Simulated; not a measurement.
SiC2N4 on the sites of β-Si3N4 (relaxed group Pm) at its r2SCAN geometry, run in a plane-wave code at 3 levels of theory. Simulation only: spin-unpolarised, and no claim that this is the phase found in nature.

The r2SCAN input:
```yaml
crystal:
  lattice:
    - [6.8024804133, 0.0, -0.0668724716]
    - [0.0, 2.5819945177, 0.0]
    - [-3.4592229265, 0.0, 5.9984139705]
  atoms:
    - { symbol: Si, position: [0.6082494856, 0.5, 0.8365066347] }
    - { symbol: C, position: [0.8090065075, 0.0, 0.2401751273] }
    - { symbol: C, position: [0.777370831, 0.0, 0.582144867] }
    - { symbol: Si, position: [0.2205547038, 0.5, 0.3935459175] }
    - { symbol: C, position: [0.1763458348, 0.5, 0.7761122327] }
    - { symbol: C, position: [0.4085747109, 0.0, 0.1684216496] }
    - { symbol: "N", position: [0.3205702942, 0.5, 0.6744264868] }
    - { symbol: "N", position: [0.6574116242, 0.0, 0.3268025219] }
    - { symbol: "N", position: [0.7048489406, 0.5, 0.6475037179] }
    - { symbol: "N", position: [0.704785119, 0.0, 1.004908241] }
    - { symbol: "N", position: [0.0313295487, 0.0, 0.7136395445] }
    - { symbol: "N", position: [0.9436286923, 0.5, 0.3182347622] }
    - { symbol: "N", position: [0.2933156047, 0.0, 0.2924595624] }
    - { symbol: "N", position: [0.3440081029, 0.5, 0.0251187345] }
kpoints:
  mp_grid: { grid: [4, 10, 4] }
  band_path:
    path:
      - [0.0, 0.0, 0.0]
      - [0.0, -0.5, 0.0]
      - [0.0, -0.5, -0.5]
      - [0.0, 0.0, -0.5]
      - [-0.5, 0.0, 0.0]
      - [-0.5, -0.5, 0.0]
      - [-0.5, -0.5, 0.5]
      - [-0.5, 0.0, 0.5]
      - [0.0, -0.125, 0.0]
    npoints: 1
hamiltonian:
  xc: r2scan
scf:
  occupations: { method: fixed }
  n_extra_bands: 7
output:
  forces: true
  stress: true
  eigenvalues: true
```

Main results, then, where recorded, the levels near the gap in eV from the Fermi energy (columns number the bands from 0), one row a point of the path (Γ, Z, D, B, A, E, C₂, Y₂, Γ–Z (0.25)):
```
Crystal: 14 atoms, lattice volume = 104.759 Å³
Symmetry: 2 space group operations
Space group: Pm (ITA 6)
```
```
Basis set: ecut = 500 eV, 2697 PW (Γ)
k-points: 60 of 160 (time reversal used)
SCF converged after 8 iterations
Free energy (F): -5360.848300 eV
Fermi energy:    10.574206 eV
--- Forces (eV/Å), atoms counted from 1 ---
  atom   1  Si    -0.00202      0.00000    -0.00099
  atom   2  C       0.00088      0.00000      0.00117
  atom   3  C       0.00293      0.00000    -0.00047
  atom   4  Si      0.00147      0.00000      0.00060
  atom   5  C       0.00109      0.00000    -0.00099
  atom   6  C     -0.00067      0.00000      0.00166
  atom   7  N       0.00076      0.00000    -0.00052
  atom   8  N     -0.00274      0.00000    -0.00011
  atom   9  N     -0.00002      0.00000    -0.00106
  atom  10  N       0.00092      0.00000    -0.00124
  atom  11  N       0.00008      0.00000    -0.00006
  atom  12  N     -0.00181      0.00000      0.00085
  atom  13  N       0.00020      0.00000    -0.00050
  atom  14  N     -0.00100      0.00000      0.00160
--- Stress (GPa, compression-positive) ---
        0.008443       0.000000       0.014784
        0.000000       0.001532       0.000000
        0.014781       0.000000       0.006862
  P = ⅓ Tr σ = 0.0056 GPa (0.056 kbar)
```
```tsv
band_27	band_28	band_29	band_30	band_31	band_32	band_33	band_34
-1.515	-1.258	-0.526	-0.407	-0.002	3.084	3.494	3.781
-2.447	-2.342	-2.083	-1.910	-1.627	3.311	3.458	5.009
-2.286	-2.258	-1.927	-1.626	-1.153	3.047	4.097	5.226
-1.917	-1.797	-0.676	-0.310	-0.069	3.514	3.561	3.813
-2.114	-1.411	-0.940	-0.261	-0.067	3.338	3.722	3.833
-2.408	-2.347	-1.879	-1.718	-1.278	3.252	4.371	4.816
-2.570	-2.213	-1.857	-1.723	-1.354	3.109	4.149	5.059
-2.047	-1.659	-0.642	-0.278	-0.054	3.402	3.686	3.713
-1.625	-1.455	-1.206	-0.958	0.000	4.335	4.361	4.668
```

The r2SCAN gap is indirect, 3.05 eV (Γ–Z (0.25 of the way from Γ) to D), below the direct gap of 3.09 eV at Γ. The lowest empty level at Γ lies only 37 meV higher, so the place of the conduction bottom isn't settled.

Task: In the first input these blocks are replaced (the band path and keys that only write files left aside):
```yaml
kpoints:
  mp_grid: { grid: [4, 6, 4] }
hamiltonian:
  xc: hse06
```
What comes out?

Result:
```
Basis set: ecut = 420 eV, 2073 PW (Γ)
k-points: 40 of 96 (time reversal used)
Exchange kernel: α = 0.2500, screened, ω = 0.2079 Å⁻¹, Wigner–Seitz truncation, v(0) = 1041.7311 eV·Å³, q-mesh 4×6×4
hybrid outer 1: dexx = +3.181e-2 eV, tail = 7.55e-5 eV
hybrid outer 2: dexx = +1.867e-6 eV, tail = 3.04e-8 eV, Δε = 2.21e-3 eV, ΔF = 5.44e-3 eV/Å
hybrid SCF converged: 2 outer / 12 inner (+5 warm-up)
Free energy (F): -5344.107647 eV
Fermi energy:    9.909720 eV
--- Forces (eV/Å), atoms counted from 1 ---
  atom   1  Si    -0.07938      0.00000    -0.00779
  atom   2  C       0.09121      0.00000      0.07165
  atom   3  C     -0.08877      0.00000    -0.03203
  atom   4  Si      0.04731      0.00000      0.06907
  atom   5  C     -0.09560      0.00000    -0.02599
  atom   6  C       0.04460      0.00000    -0.10596
  atom   7  N     -0.22282      0.00000      0.08648
  atom   8  N       0.00272      0.00000      0.07371
  atom   9  N       0.28945      0.00000    -0.16894
  atom  10  N     -0.01022      0.00000      0.22043
  atom  11  N       0.17172      0.00000      0.02366
  atom  12  N     -0.28401      0.00000    -0.22801
  atom  13  N       0.17803      0.00000    -0.10285
  atom  14  N     -0.04426      0.00000      0.12654
--- Stress (GPa, compression-positive) ---
       -3.705774       0.000000      -0.145789
        0.000000      -4.527801       0.000000
       -0.145796       0.000000      -4.125263
  P = ⅓ Tr σ = -4.1196 GPa (-41.196 kbar)
```
```tsv
band_27	band_28	band_29	band_30	band_31	band_32	band_33	band_34
-1.575	-1.353	-0.583	-0.378	0.000	4.184	4.663	4.962
-2.620	-2.418	-2.223	-2.081	-1.765	4.187	4.426	6.074
-2.420	-2.382	-2.079	-1.707	-1.275	4.032	5.041	6.325
-2.041	-1.869	-0.725	-0.293	-0.063	4.661	4.674	4.988
-2.234	-1.504	-0.984	-0.237	-0.066	4.480	4.877	4.996
-2.575	-2.424	-2.035	-1.809	-1.396	4.234	5.283	5.960
-2.759	-2.317	-1.914	-1.863	-1.476	4.008	5.106	6.192
-2.130	-1.786	-0.686	-0.257	-0.052	4.557	4.808	4.890
-1.694	-1.537	-1.300	-0.987	-0.022	5.423	5.496	5.804
```
With HSE06 the valence top lies at Γ and the conduction bottom at C₂, 4.01 eV higher; the smallest vertical gap, at Γ, is 4.18 eV. The lowest empty level at D lies only 24 meV higher, so the place of the conduction bottom isn't settled. The mean pressure at these positions is -4.1 GPa, compression counted positive. (The program warns that its thresholds are loose for a hybrid's stress.)

Task: In the first input these blocks are replaced (the band path and keys that only write files left aside):
```yaml
kpoints:
  mp_grid: { grid: [4, 6, 4] }
hamiltonian:
  xc: pbe0
```
What comes out?

Result:
```
Basis set: ecut = 420 eV, 2073 PW (Γ)
k-points: 40 of 96 (time reversal used)
Exchange kernel: α = 0.2500, full range, Wigner–Seitz truncation, v(0) = 15639.3972 eV·Å³, q-mesh 4×6×4
hybrid outer 1: dexx = +4.323e-2 eV, tail = 1.04e-4 eV
hybrid outer 2: dexx = +5.303e-6 eV, tail = 5.03e-8 eV, Δε = 2.64e-3 eV, ΔF = 6.40e-3 eV/Å
hybrid SCF converged: 2 outer / 12 inner (+5 warm-up)
Free energy (F): -5345.223736 eV
Fermi energy:    9.515866 eV
--- Forces (eV/Å), atoms counted from 1 ---
  atom   1  Si    -0.07672      0.00000      0.00604
  atom   2  C       0.09406      0.00000      0.07461
  atom   3  C     -0.09513      0.00000    -0.03469
  atom   4  Si      0.04717      0.00000      0.05958
  atom   5  C     -0.10325      0.00000    -0.02371
  atom   6  C       0.04664      0.00000    -0.11242
  atom   7  N     -0.21050      0.00000      0.08260
  atom   8  N       0.00285      0.00000      0.07695
  atom   9  N       0.28791      0.00000    -0.16762
  atom  10  N     -0.01186      0.00000      0.19981
  atom  11  N       0.18226      0.00000      0.02622
  atom  12  N     -0.27863      0.00000    -0.23028
  atom  13  N       0.16310      0.00000    -0.08978
  atom  14  N     -0.04796      0.00000      0.13261
--- Stress (GPa, compression-positive) ---
       -3.824217       0.000000      -0.144261
        0.000000      -4.640789       0.000000
       -0.144275       0.000000      -4.276938
  P = ⅓ Tr σ = -4.2473 GPa (-42.473 kbar)
```
```tsv
band_27	band_28	band_29	band_30	band_31	band_32	band_33	band_34
-1.577	-1.357	-0.585	-0.379	0.000	4.958	5.438	5.739
-2.632	-2.424	-2.233	-2.094	-1.775	4.957	5.197	6.849
-2.431	-2.389	-2.088	-1.711	-1.280	4.803	5.819	7.103
-2.052	-1.877	-0.726	-0.295	-0.062	5.440	5.448	5.767
-2.243	-1.513	-0.985	-0.238	-0.064	5.258	5.655	5.775
-2.587	-2.430	-2.046	-1.814	-1.402	5.008	6.062	6.743
-2.773	-2.325	-1.917	-1.873	-1.481	4.779	5.883	6.973
-2.141	-1.793	-0.686	-0.258	-0.051	5.334	5.583	5.668
-1.698	-1.542	-1.305	-0.989	-0.022	6.200	6.272	6.581
```
With PBE0 the valence top lies at Γ and the conduction bottom at C₂, 4.78 eV higher; the smallest vertical gap, at Γ, is 4.96 eV. The lowest empty level at D lies only 24 meV higher, so the place of the conduction bottom isn't settled. With the atoms held, the mean pressure is -4.2 GPa (compression positive). (The program warns that its thresholds are loose for a hybrid's stress.)

Small level splittings and stresses of the hybrids carry the error of their coarser meshes.

Totals of different functionals can't be compared.

Wall-clock times with 14 atoms in the input: r2SCAN single point, 6.9 s; PBE band structure, 14 s; r2SCAN relaxation, 34 s; PBE relaxation, 95 s; HSE06 single point, 2.7 min; PBE0 single point, 2.9 min. They ran on one NVIDIA H100 GPU, with 2 threads of AMD EPYC 7R13 (Zen 3). The times give a sense of scale, and aren't a controlled comparison. The hosts were shared, and the program was a development build.
